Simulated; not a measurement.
**Dielectric response of AgCl (001) films**

Wanted: ε of rocksalt AgCl (001) by finite fields on slabs, and the band edges against the vacuum where run.

Calculated with an electronic-structure code; plane-wave DFT, PBE, built-in PAW (set soft_1); PAW set soft_1, in the first sound run; inputs show where later runs differ.

The raw output is cut from this account; settings, times and results stay.

### Step 1. The starting structure

The cell holds 6 atoms: 3 Ag and 3 Cl. Cell: a = 3.924 Å, b = 3.924 Å, c = 23.550 Å, α = 90.0°, β = 90.0°, γ = 90.0°. It derives from AgCl (rocksalt AgCl). Vacuum lies along c.

### Step 2. Relaxing the film, 6 atoms, units 3

The structure is relaxed first, because levels and dipoles at a surface follow the positions of the outer atoms.

input.yaml reads:

```yaml
crystal:
  lattice:
    - [3.92444264, 0.0, 0.0]
    - [0.0, 3.92444264, 0.0]
    - [0.0, 0.0, 23.55]
  atoms:
    - { symbol: Ag, position: [0.5, 0.5, 0.3821656051] }
    - { symbol: Cl, position: [0.0, 0.0, 0.3821656051] }
    - { symbol: Ag, position: [0.0, 0.0, 0.5] }
    - { symbol: Cl, position: [0.5, 0.5, 0.5] }
    - { symbol: Ag, position: [0.5, 0.5, 0.6178343949] }
    - { symbol: Cl, position: [0.0, 0.0, 0.6178343949] }
kpoints:
  mp_grid: { grid: [8, 8, 1] }
hamiltonian:
  xc: pbe
  pseudopotentials: { kind: paw, paw: { folder: soft_1 } }
scf:
  occupations: { method: fixed }
  convergence: { dr2_threshold: 1.0e-09 }
efield:
  axis: 3
  dipole_correction: true
  ramp_position: 0.97
  ramp_width: 0.06
relax:
  f_tol: 0.003
  max_steps: 100
output:
  write_potential: true
  write_density: true
  volumetric_format: npy
```

Started as:

```
dft run input.yaml --threads 4 --pin off --max-ram 8192MiB --backend cpu --events-out ev --progress --plain --runs-dir out
```

Wall time 28 s (4 threads of Intel Xeon Platinum 8375C at 2.90GHz (Ice Lake), shared host); peak memory 0.82 GiB; 94 s of CPU time.

Step by step:

| step | energy less that of the first step (eV) | largest force component (eV/Å) |
| --- | --- | --- |
| 1 | 0.0000 | 0.2312 |
| 2 | -0.0265 | 0.0235 |
| 3 | -0.0274 | 0.0081 |
| 4 | -0.0274 | 0.0005 |

The run keeps the 8 symmetry operations that the program found, so distortions that break them were not tested.

The atoms that moved most (Å):

| atom | dx | dy | dz | length |
| --- | --- | --- | --- | --- |
| Cl6 | 0.000 | 0.000 | 0.128 | 0.128 |
| Cl2 | 0.000 | 0.000 | -0.128 | 0.128 |
| Ag1 | 0.000 | 0.000 | -0.010 | 0.010 |
| Ag5 | 0.000 | 0.000 | 0.010 | 0.010 |

The relaxed structure:

```xyz
6
Lattice="3.9244 0.0000 0.0000 0.0000 3.9244 0.0000 0.0000 0.0000 23.5500" Properties=species:S:1:pos:R:3
Ag    1.9622    1.9622    8.9902
Cl    0.0000    0.0000    8.8715
Ag    0.0000    0.0000   11.7750
Cl    1.9622    1.9622   11.7750
Ag    1.9622    1.9622   14.5598
Cl    0.0000    0.0000   14.6785
```

Read from the output:

```
gap on the k-mesh             : 1.090 eV
dipole along the normal       : 8.82e-8 e·Å
ionisation energy, upper face : 5.519 eV
electron affinity, upper face : 4.429 eV
```

Running mean over 2.775 Å of the planar mean; the ramp of the sawtooth is left out. The electron's electrostatic potential energy less the highest filled level by z:

| z (Å) | electron's electrostatic potential energy less the highest filled level (eV) |
| --- | --- |
| 3.0 | 5.52 |
| 3.5 | 5.52 |
| 4.0 | 5.52 |
| 4.5 | 5.52 |
| 5.0 | 5.52 |
| 5.5 | 5.51 |
| 6.0 | 5.47 |
| 6.5 | 5.28 |
| 7.0 | 4.30 |
| 7.5 | 2.07 |
| 8.0 | -0.211 |
| 8.5 | -1.43 |
| 9.0 | -1.70 |
| 9.5 | -1.70 |
| 10.0 | -1.52 |
| 10.5 | -1.50 |
| 11.0 | -1.69 |
| 11.5 | -1.83 |
| 12.0 | -1.83 |
| 12.5 | -1.71 |
| 13.0 | -1.51 |
| 13.5 | -1.51 |
| 14.0 | -1.69 |
| 14.5 | -1.71 |
| 15.0 | -1.49 |
| 15.5 | -0.398 |
| 16.0 | 1.83 |
| 16.5 | 4.13 |
| 17.0 | 5.24 |
| 17.5 | 5.46 |
| 18.0 | 5.51 |
| 18.5 | 5.52 |
| 19.0 | 5.52 |
| 19.5 | 5.52 |
| 20.0 | 5.52 |
| 20.5 | 5.52 |

The relaxation took 4 steps and lowered the energy by 0.027 eV; the largest force on the free atoms ends at 4.8e-4 eV/Å.

The gap is 1.09 eV, with the valence edge 5.52 eV and the conduction edge 4.43 eV under the upper vacuum level.

### Step 3. Single point on the relaxed film, 6 atoms, units 3

The film was relaxed beforehand; a single point on the relaxed positions gives its levels and potential.

input.yaml, the sections that differ from step 2:

```yaml
crystal:
  lattice:
    - [3.92444264, 0.0, 0.0]
    - [0.0, 3.92444264, 0.0]
    - [0.0, 0.0, 23.55]
  atoms:
    - { symbol: Ag, position: [0.5, 0.5, 0.3817512815] }
    - { symbol: Cl, position: [0.0, 0.0, 0.3767112357] }
    - { symbol: Ag, position: [0.0, 0.0, 0.5000000021] }
    - { symbol: Cl, position: [0.5, 0.5, 0.499999998] }
    - { symbol: Ag, position: [0.5, 0.5, 0.6182487176] }
    - { symbol: Cl, position: [0.0, 0.0, 0.6232887652] }
output:
  eigenvalues: true
  write_potential: true
  write_density: true
  volumetric_format: npy
# kpoints, hamiltonian, scf, efield: as in step 2
# relax: removed
```

Wall time 12 s (4 threads); peak memory 0.85 GiB.

Numbers from this step:

```
dipole along the normal : 3.70e-8 e·Å
```

Running mean over 2.775 Å of the planar mean; the ramp of the sawtooth is left out. The electron's electrostatic potential energy less the highest filled level by z:

| z (Å) | electron's electrostatic potential energy less the highest filled level (eV) |
| --- | --- |
| 3 | 5.52 |
| 4 | 5.52 |
| 5 | 5.52 |
| 6 | 5.47 |
| 7 | 4.30 |
| 8 | -0.211 |
| 9 | -1.70 |
| 10 | -1.52 |
| 11 | -1.69 |
| 12 | -1.83 |
| 13 | -1.51 |
| 14 | -1.69 |
| 15 | -1.49 |
| 16 | 1.83 |
| 17 | 5.24 |
| 18 | 5.51 |
| 19 | 5.52 |
| 20 | 5.52 |

The gap is 1.09 eV, with the valence edge 5.52 eV and the conduction edge 4.43 eV under the upper vacuum level.

### Step 4. Atoms held, 6 atoms, units 3, field 0.1 V/Å

A sawtooth potential applies the field, turning back in the middle of the vacuum. With the dipole correction the typed value is the field outside the slab. The induced dipole is small, so the SCF threshold is tight.

Edit input.yaml of step 3 so:

```diff
@@ -19,3 +19,3 @@
   occupations: { method: fixed }
-  convergence: { dr2_threshold: 1.0e-09 }
+  convergence: { dr2_threshold: 1.0e-10 }
 efield:
@@ -23,6 +23,6 @@
   dipole_correction: true
-  ramp_position: 0.97
-  ramp_width: 0.06
+  ramp_position: 0.9643
+  ramp_width: 0.0714
+  amplitude: 0.1
 output:
-  eigenvalues: true
   write_potential: true
```

It took 11 s on 4 threads; peak memory 0.83 GiB.

This step gave:

```yaml
gap_on_the_k_mesh: 1.035 eV
dipole_along_the_normal: 0.05791 e·Å
```

The dipole is 0.0579 e·Å, and the gap on the mesh 1.035 eV.

### Step 5. Atoms held, 6 atoms, units 3, field -0.1 V/Å

Edit input.yaml of step 4 so:

```diff
@@ -25,3 +25,3 @@
   ramp_width: 0.0714
-  amplitude: 0.1
+  amplitude: -0.1
 output:
```

Wall time 10 s (4 threads); peak memory 0.82 GiB; 39 s of CPU time.

The dipole is -0.0579 e·Å, and the gap on the mesh 1.035 eV.

### Step 6. Response with the atoms held, 6 atoms, units 3

This step: plane-wave DFT, PBE, built-in PAW (set soft_1); response to a field along the normal, atoms held; PAW set soft_1.

The two fields give this film's response with the atoms held: the electronic part.

This step gave:

| Quantity | Value |
| --- | --- |
| equivalent conductor thickness p/(ε₀AE) | 6.804 Å |
| distance between the outer atoms | 5.807 Å |
| thickness | 8.325 Å |

Local field over the applied field, running mean. From the potentials at -0.1 and 0.1 V/Å; running mean over 2.775 Å, taken twice. Table of local field over applied field by z:

| z (Å) | local field over applied field |
| --- | --- |
| 4 | 0.998 |
| 5 | 0.984 |
| 6 | 0.908 |
| 7 | 0.724 |
| 8 | 0.479 |
| 9 | 0.294 |
| 10 | 0.220 |
| 11 | 0.209 |
| 12 | 0.209 |
| 13 | 0.211 |
| 14 | 0.241 |
| 15 | 0.363 |
| 16 | 0.589 |
| 17 | 0.820 |
| 18 | 0.955 |
| 19 | 0.994 |

Electrons, planar mean, per unit field. The induced electron density by z:

| z (Å) | induced electron density (e/Å³ per V/Å) |
| --- | --- |
| 3.97 | 1.2e-6 |
| 4.42 | 3.7e-6 |
| 4.86 | 1.1e-5 |
| 5.30 | 3.2e-5 |
| 5.59 | 6.4e-5 |
| 6.03 | 1.7e-4 |
| 6.48 | 4.4e-4 |
| 6.92 | 0.00106 |
| 7.36 | 0.00230 |
| 7.80 | 0.00387 |
| 8.24 | 0.00329 |
| 8.68 | 3.1e-4 |
| 8.98 | -1.2e-4 |
| 9.42 | -0.00104 |
| 9.86 | -0.00238 |
| 10.30 | -2.9e-4 |
| 10.74 | 0.00196 |
| 11.19 | 0.00177 |
| 11.63 | 5.5e-5 |
| 11.92 | -5.5e-5 |
| 12.36 | -0.00177 |
| 12.81 | -0.00196 |
| 13.25 | 2.9e-4 |
| 13.69 | 0.00238 |
| 14.13 | 0.00104 |
| 14.57 | 1.2e-4 |
| 14.87 | -3.1e-4 |
| 15.31 | -0.00329 |
| 15.75 | -0.00387 |
| 16.19 | -0.00230 |
| 16.63 | -0.00106 |
| 17.07 | -4.4e-4 |
| 17.52 | -1.7e-4 |
| 17.96 | -6.4e-5 |
| 18.25 | -3.2e-5 |
| 18.69 | -1.1e-5 |
| 19.13 | -3.7e-6 |
| 19.58 | -1.2e-6 |

By hand: between -0.1 and 0.1 V/Å the dipole changes by 0.1158 e·Å, a slope of 0.5791 e·Å²/V. A perfect conductor of thickness t has p = ε₀AEt, so t = 180.95 × 0.5791 / 15.401 = 6.80 Å (e/ε₀ = 180.95 V·Å, A in Å²).

The induced dipole is that of a conductor 6.80 Å thick.

### Step 7. Relaxing in the field, 6 atoms, field 0.05 V/Å

This step: plane-wave DFT, PBE, built-in PAW (set soft_1); PAW set soft_1.

Now the atoms may follow the field. A weak field makes forces of meV/Å to tens of meV/Å, so the force tolerance is set well below the usual one.

Edit input.yaml of step 5 so:

```diff
@@ -23,5 +23,8 @@
   dipole_correction: true
-  ramp_position: 0.9643
-  ramp_width: 0.0714
-  amplitude: -0.1
+  ramp_position: 0.97
+  ramp_width: 0.06
+  amplitude: 0.05
+relax:
+  f_tol: 0.0006
+  max_steps: 70
 output:
```

It took 24 s on 4 threads; peak memory 0.78 GiB.

Relaxation path:

| step | energy less that of the first step (eV) | largest force component (eV/Å) |
| --- | --- | --- |
| 1 | 0.0000 | 0.0156 |
| 2 | -0.0002 | 0.0040 |
| 3 | -0.0002 | 0.0006 |
| 4 | -0.0002 | 0.0003 |

Forces are held to the 8 operations that the program found; a distortion that breaks them can't arise in this run.

Final coordinates:

```xyz
6
Lattice="3.9244 0.0000 0.0000 0.0000 3.9244 0.0000 0.0000 0.0000 23.5500" Properties=species:S:1:pos:R:3
Ag    1.9622    1.9622    8.9935
Cl    0.0000    0.0000    8.8661
Ag    0.0000    0.0000   11.7788
Cl    1.9622    1.9622   11.7732
Ag    1.9622    1.9622   14.5641
Cl    0.0000    0.0000   14.6743
```

Read from the output:

| Quantity | Value |
| --- | --- |
| gap on the k-mesh | 1.088 eV |
| dipole along the normal | 0.03522 e·Å |

The relaxation took 4 steps and lowered the energy by 1.6e-4 eV; the largest force on the free atoms ends at 2.8e-4 eV/Å.

The dipole is 0.0352 e·Å, and the gap on the mesh 1.088 eV.

### Step 8. Relaxing in the field, 6 atoms, field -0.05 V/Å

The opposite sign, again from the field-free geometry; the difference of the two cancels what relaxes without a field.

Edit input.yaml of step 7 so:

```diff
@@ -25,3 +25,3 @@
   ramp_width: 0.06
-  amplitude: 0.05
+  amplitude: -0.05
 relax:
```

Wall time 24 s (4 threads); peak memory 0.76 GiB.

The steps of the relaxation:

| step | energy less that of the first step (eV) | largest force component (eV/Å) |
| --- | --- | --- |
| 1 | 0.0000 | 0.0156 |
| 2 | -0.0002 | 0.0040 |
| 3 | -0.0002 | 0.0006 |
| 4 | -0.0002 | 0.0003 |

Forces are held to the 8 operations that the program found; a distortion that breaks them can't arise in this run.

Final coordinates:

```xyz
6
Lattice="3.9244 0.0000 0.0000 0.0000 3.9244 0.0000 0.0000 0.0000 23.5500" Properties=species:S:1:pos:R:3
Ag    1.9622    1.9622    8.9859
Cl    0.0000    0.0000    8.8757
Ag    0.0000    0.0000   11.7712
Cl    1.9622    1.9622   11.7768
Ag    1.9622    1.9622   14.5565
Cl    0.0000    0.0000   14.6839
```

The relaxation took 4 steps and lowered the energy by 1.6e-4 eV; the largest force on the free atoms ends at 2.8e-4 eV/Å.

The dipole is -0.0352 e·Å, and the gap on the mesh 1.088 eV.

### Step 9. Response with the atoms relaxed, 6 atoms, units 3

This step: plane-wave DFT, PBE, built-in PAW (set soft_1); response to a field along the normal, atoms relaxed; PAW set soft_1.

The two relaxed runs give the static response.

This step gave:

```yaml
equivalent_conductor_thickness_p_eps_0ae: 8.275 Å
distance_between_the_outer_atoms: 5.808 Å
```

Local field over the applied field, running mean. From the potentials at -0.05 and 0.05 V/Å; running mean over 2.775 Å, taken twice. Table of local field over applied field by z:

| z (Å) | local field over applied field |
| --- | --- |
| 4.0 | 0.998 |
| 4.5 | 0.994 |
| 5.0 | 0.980 |
| 5.5 | 0.938 |
| 6.0 | 0.862 |
| 6.5 | 0.787 |
| 7.0 | 0.686 |
| 7.5 | 0.530 |
| 8.0 | 0.393 |
| 8.5 | 0.311 |
| 9.0 | 0.219 |
| 9.5 | 0.0893 |
| 10.0 | 0.0347 |
| 10.5 | 0.0235 |
| 11.0 | -0.00592 |
| 11.5 | -0.0611 |
| 12.0 | -0.0643 |
| 12.5 | -0.0111 |
| 13.0 | 0.0223 |
| 13.5 | 0.0334 |
| 14.0 | 0.0771 |
| 14.5 | 0.207 |
| 15.0 | 0.303 |
| 15.5 | 0.382 |
| 16.0 | 0.515 |
| 16.5 | 0.671 |
| 17.0 | 0.779 |
| 17.5 | 0.854 |
| 18.0 | 0.931 |
| 18.5 | 0.978 |
| 19.0 | 0.993 |
| 19.5 | 0.998 |

The induced dipole is that of a conductor 8.28 Å thick.

### Step 10. Relaxing the film, 10 atoms, units 5

This step: plane-wave DFT, PBE, built-in PAW (set soft_1); PAW set soft_1.

System of this step: AgCl (001), 5 units. The cell holds 10 atoms: 5 Ag and 5 Cl. Cell: a = 3.924 Å, b = 3.924 Å, c = 29.100 Å, α = 90.0°, β = 90.0°, γ = 90.0°. It derives from AgCl (rocksalt AgCl). Vacuum lies along c.

The next thickness, treated alike, so that differences show the interior and the faces cancel.

input.yaml reads:

```yaml
crystal:
  lattice:
    - [3.92444264, 0.0, 0.0]
    - [0.0, 3.92444264, 0.0]
    - [0.0, 0.0, 29.1]
  atoms:
    - { symbol: Ag, position: [0.5, 0.5, 0.3092783505] }
    - { symbol: Cl, position: [0.0, 0.0, 0.3092783505] }
    - { symbol: Ag, position: [0.0, 0.0, 0.4046391753] }
    - { symbol: Cl, position: [0.5, 0.5, 0.4046391753] }
    - { symbol: Ag, position: [0.5, 0.5, 0.5] }
    - { symbol: Cl, position: [0.0, 0.0, 0.5] }
    - { symbol: Ag, position: [0.0, 0.0, 0.5953608247] }
    - { symbol: Cl, position: [0.5, 0.5, 0.5953608247] }
    - { symbol: Ag, position: [0.5, 0.5, 0.6907216495] }
    - { symbol: Cl, position: [0.0, 0.0, 0.6907216495] }
kpoints:
  mp_grid: { grid: [8, 8, 1] }
hamiltonian:
  xc: pbe
  pseudopotentials: { kind: paw, paw: { folder: soft_1 } }
scf:
  occupations: { method: fixed }
  convergence: { dr2_threshold: 1.0e-09 }
efield:
  axis: 3
  dipole_correction: true
  ramp_position: 0.97
  ramp_width: 0.06
relax:
  f_tol: 0.003
  max_steps: 100
output:
  write_potential: true
  write_density: true
  volumetric_format: npy
```

The job ended after 55 s (4 threads; peak memory 1.1 GiB; 3.4 min of CPU time).

Step by step:

| step | energy less that of the first step (eV) | largest force component (eV/Å) |
| --- | --- | --- |
| 1 | 0.0000 | 0.2329 |
| 2 | -0.0399 | 0.0332 |
| 3 | -0.0434 | 0.0085 |
| 4 | -0.0436 | 0.0071 |
| 5 | -0.0437 | 0.0007 |

The run keeps the 8 symmetry operations that the program found, so distortions that break them were not tested.

The atoms that moved most (Å):

| atom | dx | dy | dz | length |
| --- | --- | --- | --- | --- |
| Cl10 | 0.000 | 0.000 | 0.215 | 0.215 |
| Cl2 | 0.000 | 0.000 | -0.215 | 0.215 |
| Ag3 | 0.000 | 0.000 | -0.124 | 0.124 |
| Ag7 | 0.000 | 0.000 | 0.124 | 0.124 |
| Ag1 | 0.000 | 0.000 | -0.065 | 0.065 |
| Ag9 | 0.000 | 0.000 | 0.065 | 0.065 |
| Cl8 | 0.000 | 0.000 | 0.057 | 0.057 |
| Cl4 | 0.000 | 0.000 | -0.057 | 0.057 |

The relaxation took 5 steps and lowered the energy by 0.044 eV; the largest force on the free atoms ends at 6.7e-4 eV/Å.

The gap is 0.96 eV, with the valence edge 5.47 eV and the conduction edge 4.52 eV under the upper vacuum level.

### Step 11. The relaxed film, single point, 10 atoms, units 5

input.yaml, the sections that differ from step 10:

```yaml
crystal:
  lattice:
    - [3.92444264, 0.0, 0.0]
    - [0.0, 3.92444264, 0.0]
    - [0.0, 0.0, 29.1]
  atoms:
    - { symbol: Ag, position: [0.5, 0.5, 0.3070302311] }
    - { symbol: Cl, position: [0.0, 0.0, 0.3018735557] }
    - { symbol: Ag, position: [0.0, 0.0, 0.4003773655] }
    - { symbol: Cl, position: [0.5, 0.5, 0.4026891378] }
    - { symbol: Ag, position: [0.5, 0.5, 0.5] }
    - { symbol: Cl, position: [0.0, 0.0, 0.4999999996] }
    - { symbol: Ag, position: [0.0, 0.0, 0.5996226327] }
    - { symbol: Cl, position: [0.5, 0.5, 0.5973108634] }
    - { symbol: Ag, position: [0.5, 0.5, 0.6929697684] }
    - { symbol: Cl, position: [0.0, 0.0, 0.6981264458] }
output:
  eigenvalues: true
  write_potential: true
  write_density: true
  volumetric_format: npy
  elf: true
# kpoints, hamiltonian, scf, efield: as in step 10
# relax: removed
```

Elapsed: 18 s, on 4 threads; peak memory 1.3 GiB; 69 s of CPU time.

The gap is 0.96 eV, with the valence edge 5.47 eV and the conduction edge 4.52 eV under the upper vacuum level.

### Step 12. Atoms held, 10 atoms, units 5, field 0.1 V/Å

Edit input.yaml of step 11 so:

```diff
@@ -23,3 +23,3 @@
   occupations: { method: fixed }
-  convergence: { dr2_threshold: 1.0e-09 }
+  convergence: { dr2_threshold: 1.0e-10 }
 efield:
@@ -29,4 +29,4 @@
   ramp_width: 0.06
+  amplitude: 0.1
 output:
-  eigenvalues: true
   write_potential: true
@@ -34,2 +34 @@
   volumetric_format: npy
-  elf: true
```

It took 21 s on 4 threads; peak memory 1.2 GiB; 78 s of CPU time.

The dipole is 0.0964 e·Å, and the gap on the mesh 0.911 eV.

### Step 13. Single point, 10 atoms, units 5, field -0.1 V/Å

Edit input.yaml of step 12 so:

```diff
@@ -29,3 +29,3 @@
   ramp_width: 0.06
-  amplitude: 0.1
+  amplitude: -0.1
 output:
```

The job ended after 21 s (4 threads; peak memory 1.2 GiB; 77 s of CPU time).

The dipole is -0.0964 e·Å, and the gap on the mesh 0.911 eV.

### Step 14. Response with the atoms held, 10 atoms, units 5

This step: plane-wave DFT, PBE, built-in PAW (set soft_1); response to a field along the normal, atoms held; PAW set soft_1.

Local field over the applied field, running mean. From the potentials at -0.1 and 0.1 V/Å; running mean over 2.775 Å, taken twice. The local field over applied field by z:

| z (Å) | local field over applied field |
| --- | --- |
| 4.0 | 0.998 |
| 4.5 | 0.994 |
| 5.0 | 0.981 |
| 5.5 | 0.953 |
| 6.0 | 0.899 |
| 6.5 | 0.816 |
| 7.0 | 0.708 |
| 7.5 | 0.584 |
| 8.0 | 0.462 |
| 8.5 | 0.360 |
| 9.0 | 0.285 |
| 9.5 | 0.238 |
| 10.0 | 0.216 |
| 10.5 | 0.208 |
| 11.0 | 0.207 |
| 11.5 | 0.207 |
| 12.0 | 0.207 |
| 12.5 | 0.208 |
| 13.0 | 0.208 |
| 13.5 | 0.207 |
| 14.0 | 0.207 |
| 14.5 | 0.207 |
| 15.0 | 0.207 |
| 15.5 | 0.207 |
| 16.0 | 0.208 |
| 16.5 | 0.208 |
| 17.0 | 0.208 |
| 17.5 | 0.207 |
| 18.0 | 0.207 |
| 18.5 | 0.208 |
| 19.0 | 0.214 |
| 19.5 | 0.232 |
| 20.0 | 0.273 |
| 20.5 | 0.342 |
| 21.0 | 0.440 |
| 21.5 | 0.559 |
| 22.0 | 0.684 |
| 22.5 | 0.796 |
| 23.0 | 0.885 |
| 23.5 | 0.944 |
| 24.0 | 0.978 |
| 24.5 | 0.992 |
| 25.0 | 0.997 |

The induced dipole is that of a conductor 11.32 Å thick.

### Step 15. Field on, atoms free, 10 atoms, units 5, field 0.05 V/Å

This step: plane-wave DFT, PBE, built-in PAW (set soft_1); PAW set soft_1.

The same pair of relaxations in the field for this thickness.

Edit input.yaml of step 13 so:

```diff
@@ -29,3 +29,6 @@
   ramp_width: 0.06
-  amplitude: -0.1
+  amplitude: 0.05
+relax:
+  f_tol: 0.0006
+  max_steps: 70
 output:
```

It took 35 s on 4 threads; peak memory 1.1 GiB.

Hardly anything moved in the relaxation; the energy changed by under 0.2 meV an atom.

The relaxation took 3 steps and lowered the energy by 2.5e-4 eV; the largest force on the free atoms ends at 5.0e-4 eV/Å.

The dipole is 0.0581 e·Å, and the gap on the mesh 0.956 eV.

### Step 16. Relaxing in the field, 10 atoms, units 5, field -0.05 V/Å

Edit input.yaml of step 15 so:

```diff
@@ -29,3 +29,3 @@
   ramp_width: 0.06
-  amplitude: 0.05
+  amplitude: -0.05
 relax:
```

Elapsed: 35 s, on 4 threads; peak memory 1.1 GiB.

No atom moved by 0.005 Å in the relaxation.

The relaxation took 3 steps and lowered the energy by 2.5e-4 eV; the largest force on the free atoms ends at 5.0e-4 eV/Å.

The dipole is -0.0581 e·Å, and the gap on the mesh 0.956 eV.

(Continued in part 2 of 3.)

[Long decimals in the printed logs are rounded to 6 places.]

[Logs are printed without paths, hosts, clocks, repeated set-up lines and the standing remarks that a program may print on its own settings, such as how far it seeks lower states.]

[Hosts, paths, dates, database ids (printed as entryN), source tags and the programs' standing remarks are cut or masked in the printed files.]

[Maps of the electrostatic potential energy from the program leave out the sawtooth potential of an applied field or a dipole correction, so their vacuum need not be flat; planar profiles and work functions include it.]
